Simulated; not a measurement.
Cu started on a Zn site in chalcopyrite ZnSnP2, 64 atoms, charge −1

Level of theory: DFT, HSE06, PAW, plane waves in the unnamed code.

Input file:

```yaml
crystal:
  lattice:
    - [11.243826, -0.000237, -0.000050]
    - [-0.000237, 11.243826, -0.000050]
    - [-0.000050, -0.000050, 11.280960]
  atoms:
    - { symbol: Zn, position: [0.000258, 0.000326, 0.000313] }
    - { symbol: Zn, position: [0.999382, 0.499270, 0.999863] }
    - { symbol: Zn, position: [0.501339, 0.001707, 0.001827] }
    - { symbol: Zn, position: [0.497885, 0.497905, 0.001523] }
    - { symbol: Zn, position: [0.000037, 0.249036, 0.249463] }
    - { symbol: Zn, position: [0.000271, 0.749043, 0.249641] }
    - { symbol: Zn, position: [0.500059, 0.748866, 0.250100] }
    - { symbol: Zn, position: [0.250463, 0.999656, 0.750268] }
    - { symbol: Zn, position: [0.250134, 0.499062, 0.749656] }
    - { symbol: Zn, position: [0.749897, 0.999539, 0.749818] }
    - { symbol: Zn, position: [0.749669, 0.498658, 0.749317] }
    - { symbol: Zn, position: [0.251274, 0.247767, 0.498356] }
    - { symbol: Zn, position: [0.249838, 0.749394, 0.499623] }
    - { symbol: Zn, position: [0.746959, 0.250857, 0.497072] }
    - { symbol: Zn, position: [0.749316, 0.749319, 0.499302] }
    - { symbol: Cu, position: [0.499912, 0.248340, 0.249362] }
    - { symbol: Sn, position: [0.000393, 0.999952, 0.500613] }
    - { symbol: Sn, position: [0.000421, 0.499843, 0.500299] }
    - { symbol: Sn, position: [0.498548, 0.001806, 0.499364] }
    - { symbol: Sn, position: [0.502831, 0.497353, 0.498608] }
    - { symbol: Sn, position: [0.252821, 0.002923, 0.253880] }
    - { symbol: Sn, position: [0.252646, 0.498221, 0.249053] }
    - { symbol: Sn, position: [0.748469, 0.001833, 0.249003] }
    - { symbol: Sn, position: [0.748341, 0.497565, 0.253229] }
    - { symbol: Sn, position: [0.253165, 0.252946, 0.003428] }
    - { symbol: Sn, position: [0.251252, 0.750495, 0.002017] }
    - { symbol: Sn, position: [0.748995, 0.248077, 0.002720] }
    - { symbol: Sn, position: [0.750773, 0.750009, 0.001631] }
    - { symbol: Sn, position: [0.000405, 0.250735, 0.750835] }
    - { symbol: Sn, position: [0.000520, 0.750242, 0.751268] }
    - { symbol: Sn, position: [0.500658, 0.250312, 0.751185] }
    - { symbol: Sn, position: [0.501072, 0.750177, 0.751378] }
    - { symbol: P, position: [0.114557, 0.124239, 0.124740] }
    - { symbol: P, position: [0.113346, 0.623411, 0.124556] }
    - { symbol: P, position: [0.608737, 0.128315, 0.128745] }
    - { symbol: P, position: [0.613132, 0.623128, 0.124739] }
    - { symbol: P, position: [0.137272, 0.125167, 0.625863] }
    - { symbol: P, position: [0.136992, 0.625034, 0.625854] }
    - { symbol: P, position: [0.637003, 0.125146, 0.625408] }
    - { symbol: P, position: [0.636803, 0.624719, 0.625491] }
    - { symbol: P, position: [0.392865, 0.371137, 0.130864] }
    - { symbol: P, position: [0.387590, 0.876339, 0.126842] }
    - { symbol: P, position: [0.886443, 0.375162, 0.126010] }
    - { symbol: P, position: [0.887519, 0.875688, 0.126234] }
    - { symbol: P, position: [0.380570, 0.142120, 0.372434] }
    - { symbol: P, position: [0.375748, 0.635756, 0.376201] }
    - { symbol: P, position: [0.875085, 0.136609, 0.375610] }
    - { symbol: P, position: [0.875399, 0.636582, 0.375222] }
    - { symbol: P, position: [0.124821, 0.362395, 0.374259] }
    - { symbol: P, position: [0.124446, 0.862603, 0.374285] }
    - { symbol: P, position: [0.618803, 0.356284, 0.368867] }
    - { symbol: P, position: [0.624175, 0.863295, 0.374585] }
    - { symbol: P, position: [0.374349, 0.113191, 0.875532] }
    - { symbol: P, position: [0.374313, 0.612475, 0.874930] }
    - { symbol: P, position: [0.874588, 0.112644, 0.874515] }
    - { symbol: P, position: [0.873940, 0.612258, 0.874395] }
    - { symbol: P, position: [0.363228, 0.373775, 0.623989] }
    - { symbol: P, position: [0.363087, 0.873749, 0.624899] }
    - { symbol: P, position: [0.862099, 0.373225, 0.623204] }
    - { symbol: P, position: [0.862645, 0.873655, 0.624522] }
    - { symbol: P, position: [0.125810, 0.386819, 0.876050] }
    - { symbol: P, position: [0.125928, 0.886907, 0.876414] }
    - { symbol: P, position: [0.625845, 0.386724, 0.876742] }
    - { symbol: P, position: [0.625697, 0.887391, 0.876843] }
  symmetry: { detect: false }
kpoints:
  mp_grid: { grid: [1, 1, 1], shift: [0.25, 0.25, 0.25] }
hamiltonian:
  xc: hse06
total_charge: -1
scf:
  occupations: { method: fermi_dirac, width: 0.01 }
output:
  forces: true
  eigenvalues: true
  populations: true
  charged_corrections: { epsilon: 10 }
  eigenstates: { kpoints: [[0.25, 0.25, 0.25]], e_range: [-6.0, 6.0], localisation: true }
```

Command:

```sh
dft run in.yaml --threads 8 --pin off --max-ram 118750MiB --runs-dir r --events-out ev --progress --plain --backend cuda --devices 0, --max-vram 170GiB
```

The program printed, less machine lines and repeats, with […] for rows cut from tables:

```
Pseudopotentials: kind: paw
Functional definition: HSE06
  parameter a = 0.25
  parameter omega = 0.11/bohr
  exchange = pbe_x - a*pbe_x_sr(omega) + a*exact_x_sr(omega)
  correlation = pbe_c
Crystal: 64 atoms, lattice volume = 1426.180 Å³
Basis set: ecut = 420 eV, 27897 PW (Γ), exchange–correlation on 160×160×160 points (8 copies of the dense FFT grid, shifted against one another)
Bands: 356, of which v1, the nominal top of the filled ones, is band 292 counted from 1 (291 counted from 0)
Symmetry: 1 space group operations
k-points: 1
Non-local potential: Zn, projectors of the file, l = 0: 2, l = 1: 2, l = 2: 3, l = 3: 1
Non-local potential: Cu, projectors of the file, l = 0: 3, l = 1: 2, l = 2: 3, l = 3: 1
Non-local potential: Sn, projectors of the file, l = 0: 2, l = 1: 2, l = 2: 2, l = 3: 2
Non-local potential: P, projectors of the file, l = 0: 2, l = 1: 2, l = 2: 2
PAW form: soft (Blöchl's): semilocal exchange-correlation on the pseudo side does not see the compensation charge
PAW frozen core: Zn, regenerated for the run's functional, and the local potential with it (the file was generated under x = pbe(κ = 0.804, μ = 0.2195149727645171), c = pbe(β = 0.06672455060314922))
PAW frozen core: Cu, regenerated for the run's functional, and the local potential with it (the file was generated under x = pbe(κ = 0.804, μ = 0.2195149727645171), c = pbe(β = 0.06672455060314922))
PAW frozen core: Sn, regenerated for the run's functional, and the local potential with it (the file was generated under x = pbe(κ = 0.804, μ = 0.2195149727645171), c = pbe(β = 0.06672455060314922))
PAW frozen core: P, regenerated for the run's functional, and the local potential with it (the file was generated under x = pbe(κ = 0.804, μ = 0.2195149727645171), c = pbe(β = 0.06672455060314922))
PAW one-centre angular grid: Zn, 590 points (default); XC on 64 Gauss nodes
PAW one-centre angular grid: Cu, 590 points (default); XC on 64 Gauss nodes
PAW one-centre angular grid: Sn, 590 points (default); XC on 64 Gauss nodes
PAW one-centre angular grid: P, 110 points (default); XC on 64 Gauss nodes
Initial density: superposition of atomic densities (neutral atoms scaled as one to the charged cell's electrons: chi_scale 0, normalization atom), corrected by the library's trained network
Initial wavefunctions: pseudopotential atomic-orbital guess
Functional: x = pbe(κ = 0.804, μ = 0.2195149727645171), c = pbe(β = 0.06672455060314922), warm-up for x = pbe(κ = 0.804, μ = 0.2195149727645171) + 0.25 (exact − pbe) at short range (hse, ω = 0.20786987370883472 Å⁻¹), c = pbe(β = 0.06672455060314922); HSE06 as pw.x's `hse` composes it (authors' and Libxc's form: `xc: wpbeh`)
SCF iter   1: F=—  HF=-176984.430992 eV  |F-HF|=—  |Δ(HF+E_count)|=         —  Δρ=6.76e-3  dr2=5.21e-1  ethr=1.77e-3  ⟨swp⟩=17.0  Hψ=1743  notcnv=0
preconditioner: auto → none  [insulator: Δε(μ)=1.278 eV  Ē_g=13.137 eV  σ=0.010 eV  W_gap=1.00  n_scr=304 (ndim 8)  ℏωp=23.6 eV  f_vac=0.007  D(μ)=0.00/eV (n_scr^D=0)]
iter 2 solved again at ethr=4.04e-6 eV; its pass at ethr=8.92e-5 eV (dr2=2.36e-2 eV) is discarded
SCF iter   2: F=—  HF=-176984.328567 eV  |F-HF|=—  |Δ(HF+E_count)|=   1.02e-1  Δρ=1.41e-3  dr2=2.42e-2  ethr=4.04e-6  ⟨swp⟩=14.0  Hψ=2203  notcnv=0  defer=15
SCF iter   3: F=—  HF=-176984.317052 eV  |F-HF|=—  |Δ(HF+E_count)|=   1.15e-2  Δρ=9.31e-4  dr2=9.19e-3  ethr=4.04e-6  ⟨swp⟩=9.0  Hψ=1154  notcnv=0  defer=6
SCF iter   4: F=—  HF=-176984.315989 eV  |F-HF|=—  |Δ(HF+E_count)|=   1.06e-3  Δρ=2.87e-4  dr2=1.09e-3  ethr=1.57e-6  ⟨swp⟩=8.0  Hψ=950  notcnv=0  defer=6
SCF iter   5: F=-176984.316302 eV  HF=-176984.316296 eV  |F-HF|=5.83e-6  |Δ(HF+E_count)|=   3.07e-4  Δρ=1.01e-4  dr2=1.61e-4  ethr=1.87e-7  ⟨swp⟩=7.0  Hψ=883  notcnv=0  defer=6
SCF 1 stopped early in 5 iterations: F = -176984.316302 eV  dr2 = 1.61e-4
  greatest PAW one-centre occupation: 1.000 electrons in one spin orbital (limit 2), on the Cu atom at site 15 (counted from 0), in its partial waves of l = 0
Initial density: handed on by an earlier stage of this run
Initial wavefunctions: those handed on with the density
Functional: x = pbe(κ = 0.804, μ = 0.2195149727645171) + 0.25 (exact − pbe) at short range (hse, ω = 0.20786987370883472 Å⁻¹), c = pbe(β = 0.06672455060314922); HSE06 as pw.x's `hse` composes it (authors' and Libxc's form: `xc: wpbeh`)
Exchange kernel: α = 0.2500, screened, ω = 0.2079 Å⁻¹, Wigner–Seitz truncation, v(0) = 957.0769 eV·Å³, q-mesh 1×1×1, nearest image of the exchange supercell L = 11.24 Å, pair-density grid 54×54×54, without the augmentation charges, whose exchange is taken in its separable form (sized by the pseudopotential files, 80×80×80 at the most)
Frozen-core exchange: fock
SCF iter   1: F=—  HF=-177066.729580 eV  |F-HF|=—  |Δ(HF+E_count)|=         —  Δρ=1.80e-2  dr2=2.99e0  ethr=2.76e-7  ⟨swp⟩=20.0  Hψ=2316  notcnv=1
preconditioner: auto → none  [insulator: Δε(μ)=2.179 eV  Ē_g=15.479 eV  σ=0.010 eV  W_gap=1.00  n_scr=304 (ndim 8)  ℏωp=23.6 eV  f_vac=0.007  D(μ)=0.00/eV (n_scr^D=0)]
SCF iter   2: F=—  HF=-177066.581514 eV  |F-HF|=—  |Δ(HF+E_count)|=   1.48e-1  Δρ=1.57e-2  dr2=3.52e0  ethr=2.76e-7  ⟨swp⟩=8.0  Hψ=1933  notcnv=0
SCF iter   3: F=—  HF=-177066.064412 eV  |F-HF|=—  |Δ(HF+E_count)|=   5.17e-1  Δρ=7.79e-3  dr2=1.10e0  ethr=2.76e-7  ⟨swp⟩=8.0  Hψ=1775  notcnv=0
SCF iter   4: F=—  HF=-177065.923554 eV  |F-HF|=—  |Δ(HF+E_count)|=   1.41e-1  Δρ=3.27e-3  dr2=1.26e-1  ethr=2.76e-7  ⟨swp⟩=6.0  Hψ=1530  notcnv=0
SCF iter   5: F=—  HF=-177066.194556 eV  |F-HF|=—  |Δ(HF+E_count)|=   2.71e-1  Δρ=2.24e-3  dr2=1.06e-1  ethr=2.76e-7  ⟨swp⟩=7.0  Hψ=1696  notcnv=0  defer=2
SCF iter   6: F=—  HF=-177066.179624 eV  |F-HF|=—  |Δ(HF+E_count)|=   1.49e-2  Δρ=4.78e-4  dr2=4.01e-2  ethr=2.76e-7  ⟨swp⟩=6.0  Hψ=1551  notcnv=0
SCF iter   7: F=—  HF=-177066.173519 eV  |F-HF|=—  |Δ(HF+E_count)|=   6.11e-3  Δρ=2.39e-4  dr2=5.01e-3  ethr=2.76e-7  ⟨swp⟩=7.0  Hψ=1188  notcnv=0  defer=1
SCF iter   8: F=—  HF=-177066.180969 eV  |F-HF|=—  |Δ(HF+E_count)|=   7.45e-3  Δρ=5.08e-4  dr2=3.55e-3  ethr=2.76e-7  ⟨swp⟩=9.0  Hψ=1244  notcnv=0  defer=4
SCF iter   9: F=—  HF=-177066.180246 eV  |F-HF|=—  |Δ(HF+E_count)|=   7.23e-4  Δρ=8.80e-5  dr2=1.72e-4  ethr=2.76e-7  ⟨swp⟩=7.0  Hψ=777  notcnv=0  defer=2
SCF iter  10: F=-177066.180219 eV  HF=-177066.180233 eV  |F-HF|=1.39e-5  |Δ(HF+E_count)|=   1.33e-5  Δρ=1.85e-5  dr2=6.08e-5  ethr=2.17e-8  ⟨swp⟩=6.0  Hψ=773  notcnv=0
SCF 2 stopped early in 10 iterations: F = -177066.180219 eV  dr2 = 6.08e-5
  Residual-converged pass: ⟨swp⟩=5.0  Hψ=1203  notcnv=0  max |occ|·‖R‖ = 5.9e-6 eV (tolerance 6.7e-6 eV)  dr2=6.18e-5  dr2_onsite=5.47e-7  max |Δocc| = 0.0e0
hybrid outer 1: dexx = +3.006e-1 eV, tail = 9.39e-4 eV
SCF iter   1: F=—  HF=-177066.170350 eV  |F-HF|=—  |Δ(HF+E_count)|=         —  Δρ=4.41e-5  dr2=1.10e-4  ethr=8.04e-7  ⟨swp⟩=20.0  Hψ=938  notcnv=2
preconditioner: auto → none  [insulator: Δε(μ)=2.140 eV  Ē_g=15.303 eV  σ=0.010 eV  W_gap=1.00  n_scr=304 (ndim 8)  ℏωp=23.6 eV  f_vac=0.008  D(μ)=0.00/eV (n_scr^D=0)]
SCF iter   2: F=—  HF=-177066.170353 eV  |F-HF|=—  |Δ(HF+E_count)|=   2.44e-6  Δρ=3.83e-5  dr2=2.45e-5  ethr=1.60e-8  ⟨swp⟩=4.0  Hψ=950  notcnv=0
SCF iter   3: F=—  HF=-177066.170374 eV  |F-HF|=—  |Δ(HF+E_count)|=   2.13e-5  Δρ=2.01e-5  dr2=8.47e-6  ethr=3.42e-9  ⟨swp⟩=7.0  Hψ=932  notcnv=0  defer=10
SCF iter   4: F=—  HF=-177066.170373 eV  |F-HF|=—  |Δ(HF+E_count)|=   1.30e-6  Δρ=1.24e-5  dr2=2.28e-6  ethr=1.27e-9  ⟨swp⟩=7.0  Hψ=909  notcnv=0  defer=4
SCF iter   5: F=—  HF=-177066.170373 eV  |F-HF|=—  |Δ(HF+E_count)|=   8.18e-7  Δρ=9.90e-6  dr2=1.26e-6  ethr=3.54e-10  ⟨swp⟩=5.0  Hψ=859  notcnv=0  defer=24
SCF iter   6: F=—  HF=-177066.170373 eV  |F-HF|=—  |Δ(HF+E_count)|=   2.72e-7  Δρ=1.59e-6  dr2=8.18e-8  ethr=2.06e-10  ⟨swp⟩=7.0  Hψ=875  notcnv=0  defer=15
SCF iter   7: F=—  HF=-177066.170373 eV  |F-HF|=—  |Δ(HF+E_count)|=   7.96e-8  Δρ=2.28e-6  dr2=7.15e-8  ethr=1.21e-11  ⟨swp⟩=7.0  Hψ=1067  notcnv=0  defer=19
SCF iter   8: F=-177066.170373 eV  HF=-177066.170373 eV  |F-HF|=1.16e-8  |Δ(HF+E_count)|=   1.27e-8  Δρ=5.34e-7  dr2=1.38e-8  ethr=1.19e-11  ⟨swp⟩=7.0  Hψ=827  notcnv=0  defer=14
SCF 3 converged in 8 iterations: F = -177066.170373 eV  dr2 = 1.38e-8
  Residual-converged pass: ⟨swp⟩=3.0  Hψ=799  notcnv=0  max |occ|·‖R‖ = 2.2e-6 eV (tolerance 2.5e-6 eV)  dr2=1.46e-8  dr2_onsite=4.71e-10  max |Δocc| = 0.0e0
hybrid outer 2: dexx = +2.708e-5 eV, tail = 4.09e-7 eV, Δε = 5.22e-3 eV (about 1.49e-4 eV left of the loop's levels), ΔF = 8.93e-3 eV/Å (tail 1.23e-3)
SCF iter   1: F=—  HF=-177066.170370 eV  |F-HF|=—  |Δ(HF+E_count)|=         —  Δρ=1.17e-6  dr2=3.14e-8  ethr=3.50e-10  ⟨swp⟩=20.0  Hψ=1139  notcnv=6
preconditioner: auto → none  [insulator: Δε(μ)=2.139 eV  Ē_g=15.302 eV  σ=0.010 eV  W_gap=1.00  n_scr=304 (ndim 8)  ℏωp=23.6 eV  f_vac=0.008  D(μ)=0.00/eV (n_scr^D=0)]
SCF iter   2: F=-177066.170370 eV  HF=-177066.170370 eV  |F-HF|=1.54e-8  |Δ(HF+E_count)|=  1.75e-10  Δρ=4.07e-7  dr2=1.75e-8  ethr=8.78e-12 (applied; sched 5.00e-12)  ⟨swp⟩=6.0  Hψ=744  notcnv=0  defer=2
SCF 4 converged in 2 iterations: F = -177066.170370 eV  dr2 = 1.75e-8
  Residual-converged pass: ⟨swp⟩=4.0  Hψ=825  notcnv=0  max |occ|·‖R‖ = 3.7e-6 eV (tolerance 4.0e-6 eV)  dr2=2.24e-8  dr2_onsite=1.15e-9  max |Δocc| = 0.0e0
hybrid outer 3: dexx = +1.290e-8 eV, tail = 3.78e-8 eV, Δε = 2.84e-4 eV (about 1.12e-4 eV left of the loop's levels), ΔF = 1.01e-4 eV/Å (tail 4.84e-4)
NSCF: frozen V_eff on 1 k-points
hybrid SCF converged: 3 outer / 20 inner (+5 warm-up), last move |dexx| = 1.29e-8 eV, tail = 3.78e-8 eV
Stability not checked: this state was not tested for a lower state beside it, because the functional holds exact exchange (a hybrid, or Hartree-Fock), whose exchange loop this test does not read (fock_operator; see scf.lower_state_search)
Free energy (F): -177066.170370 eV
Harris-Foulkes:  -177066.170370 eV  (|F-HF|=1.54e-8)
Internal energy: -177066.170370 eV  (E = F + TS)
E sigma→0 (E₀):  -177066.170370 eV
Fermi energy:    8.050309 eV
--- Per-component energies (eV) ---
  E_band       = -3076.791934
  E_kinetic    = 7499.623911
  E_local      = -55155.621274  (includes V_loc(G=0)·N_el)
  E_nonlocal   = 10196.905114
  E_hartree    = 26183.404150
  E_xc         = -8111.156112
  E_vxc        = -3522.926705  (∫ρ·V_xc dr)
  E_exx        = -1577.529183  (= α·E_x^exact, valence–valence)
  E_paw        = -114199.893959  (= ΣΔE_a)
  E_vpaw       = -11306.518156  (= ΣTr[D̂ρ^β])
  E_aug_tail   = -0.004995  (compensation charges beyond the density's cutoff)
  E_ewald      = -41913.003888
  E_core_change = 11.105836  (= ΣΔE_core)
  E_smearing   = -0.000000  (= −TS)
  E_closure    = 0.000030  (closes the sum)
  E_deformation_potential = -13.076367  (in the stress; not in F)
  Σ components = -177066.170370   (vs F -177066.170370, Δ=0.00e0)
--- Forces (eV/Å), atoms counted from 1 ---
  atom   1  Zn    -0.00278153     0.00542025     0.00198660
  atom   2  Zn    -0.00810703    -0.00563713     0.00392030
  atom   3  Zn     0.01081710     0.02104047     0.00795825
  atom   4  Zn    -0.01994173    -0.01892875     0.00783064
  atom   5  Zn    -0.00098674    -0.00485038    -0.00987467
  atom   6  Zn     0.00101915    -0.00507296    -0.01236203
  atom   7  Zn    -0.00250070    -0.00258524    -0.00742532
  atom   8  Zn     0.00606321    -0.00279383    -0.00701865
  atom   9  Zn     0.01214926    -0.01340334    -0.01352293
  atom  10  Zn    -0.00927236    -0.00108807    -0.01280853
  atom  11  Zn    -0.00603679    -0.00856600    -0.00453660
  atom  12  Zn     0.00866567    -0.01397989    -0.01908113
  atom  13  Zn     0.00291996    -0.00358012    -0.01137678
  atom  14  Zn    -0.01737473     0.01272907    -0.01557901
  atom  15  Zn    -0.01104615     0.00345786    -0.00716335
  atom  16  Cu    -0.00821663    -0.01439417    -0.00939048
  atom  17  Sn    -0.01660372    -0.00481824    -0.01131541
  atom  18  Sn    -0.00454620    -0.02413115    -0.01405592
  atom  19  Sn    -0.02033117     0.00261355    -0.02157688
  atom  20  Sn    -0.01518758    -0.04312140    -0.03052810
  atom  21  Sn    -0.00111831     0.00225404    -0.00707859
  atom  22  Sn     0.01446454    -0.03043110    -0.01268007
  atom  23  Sn    -0.03875578     0.00667937    -0.02002932
  atom  24  Sn    -0.04276286    -0.04211024    -0.00931812
  atom  25  Sn     0.00844982    -0.02005595     0.01133071
  atom  26  Sn    -0.00766143    -0.01296150    -0.00279776
  atom  27  Sn    -0.03683596    -0.02827635     0.01940215
  atom  28  Sn    -0.02280313    -0.01674438     0.00436818
  atom  29  Sn    -0.01751870    -0.02536374    -0.01464280
  atom  30  Sn    -0.01629445    -0.01326556    -0.01013773
  atom  31  Sn    -0.02145233    -0.01634472    -0.01336793
  atom  32  Sn    -0.02697265    -0.00960811    -0.01981895
  atom  33  P      0.35153507     0.01272980     0.01593470
  atom  34  P      0.36534360     0.01782874     0.02043308
  atom  35  P      0.44634689    -0.07066570    -0.06858960
  atom  36  P      0.36666707     0.02741166     0.01447930
  atom  37  P     -0.34735361     0.00497815    -0.00281962
  atom  38  P     -0.34841821     0.00831377    -0.00104252
  atom  39  P     -0.33997892    -0.00285994     0.01361892
  atom  40  P     -0.33857053     0.00953330     0.00572243
  atom  41  P     -0.44461496     0.09251767    -0.09498744
  atom  42  P     -0.35124313    -0.01379144    -0.00427207
  atom  43  P     -0.33096211     0.00609266    -0.00706690
  atom  44  P     -0.35073966    -0.00094835    -0.00461105
  atom  45  P     -0.07806529    -0.43643970     0.07762001
  atom  46  P     -0.00199814    -0.33508758    -0.00327596
  atom  47  P      0.01475218    -0.35581790     0.00602650
  atom  48  P      0.00357135    -0.34924521     0.00844285
  atom  49  P      0.00606132     0.36678353     0.02538200
  atom  50  P      0.02030585     0.36565983     0.02313533
  atom  51  P      0.11111263     0.48053080     0.11886287
  atom  52  P      0.01283347     0.35732676     0.01722541
  atom  53  P      0.01318826     0.35781884     0.00733590
  atom  54  P      0.01814971     0.37125164     0.01357936
  atom  55  P      0.01143468     0.37407440     0.01511794
  atom  56  P      0.01752849     0.37440161     0.01064338
  atom  57  P      0.35763911     0.02371389     0.03088956
  atom  58  P      0.36294564     0.01531230     0.01658984
  atom  59  P      0.37276940     0.01927284     0.03079736
  atom  60  P      0.37013231     0.00976457     0.01704842
  atom  61  P      0.00334852    -0.34331702    -0.00235142
  atom  62  P      0.00494395    -0.35202015    -0.01004818
  atom  63  P      0.00472293    -0.34476410    -0.01540726
  atom  64  P      0.00721667    -0.36239390    -0.01368998
  max |Σ_I F_I| component: 4.81e-5 eV/Å
--- Charged-cell corrections in eV (Makov–Payne, q = -1.000 e, ε = 10.000) ---
  F (periodic)     = -177066.170370  (uncorrected; the corrections below are reported, never added to it)
  E_corr1          = +0.181482  (monopole, q²α_M/2εL)
  F Makov-Payne    = -177065.988888  (F + E_corr1; no measured alignment; for a localised charge, not one spread in a band: unchecked)
--- Band table (eV) ---
  k-point 0: bands = ["-110.4080", "-66.2338", "-66.1992", "-66.1863", "-16.6518", "-16.6491", "-16.6474", "-16.6267", "-16.6265", "-16.6233", "-16.6220", "-16.6205", "-16.6186", "-16.6161", "-16.6148", "-16.6141", "-16.6130", "-16.6117", "-16.6113", "-16.6103", "-16.6088", "-16.6069", "-16.6063", "-16.5954", "-16.5949", "-16.5889", "-16.5844", "-16.5826", "-16.5754", "-16.5737", "-16.5500", "-16. …
--- Löwdin populations: 64 sites ---
  site symbol       q [e]
     0     Zn     10.7239
     1     Zn     10.7235
     2     Zn     10.7273
     3     Zn     10.7257
     4     Zn     10.7240
     5     Zn     10.7233
     6     Zn     10.7242
     7     Zn     10.7242
     8     Zn     10.7237
     9     Zn     10.7235
    10     Zn     10.7234
    11     Zn     10.7259
    12     Zn     10.7240
    13     Zn     10.7264
    14     Zn     10.7234
    15     Cu     18.4201
    16     Sn     13.4310
    17     Sn     13.4306
    18     Sn     13.4371
    19     Sn     13.4418
    20     Sn     13.4416
    21     Sn     13.4373
    22     Sn     13.4368
    23     Sn     13.4422
    24     Sn     13.4409
    25     Sn     13.4318
    26     Sn     13.4367
    27     Sn     13.4313
    28     Sn     13.4323
    29     Sn     13.4313
    30     Sn     13.4330
    31     Sn     13.4323
    32      P      5.8001
    33      P      5.7976
    34      P      5.6651
    35      P      5.7936
    36      P      5.7963
    37      P      5.7972
    38      P      5.8012
    39      P      5.8050
    40      P      5.6700
    41      P      5.7987
    42      P      5.8050
    43      P      5.8032
    44      P      5.6689
    45      P      5.8055
    46      P      5.7992
    47      P      5.8027
    48      P      5.7934
    49      P      5.7992
    50      P      5.6533
    51      P      5.7988
    52      P      5.7950
    53      P      5.7903
    54      P      5.7984
    55      P      5.7913
    56      P      5.7946
    57      P      5.7985
    58      P      5.7897
    59      P      5.7915
    60      P      5.8061
    61      P      5.7975
    62      P      5.8001
    63      P      5.7950
  spilling = 0.008122 (of n_electrons = 584.000000)
```

Total energies depend on the potentials used, so only differences within one code and one set of settings carry meaning.

The atoms are those of an earlier PBEsol relaxation. One k point and one spin start were run, so the state needn't be the lowest, and an added charge can sit in a band of the host.

Time: 28 s of wall time on one NVIDIA GB200 with 8 processor threads, on a host shared with other runs; peak host memory 4.6 GiB.
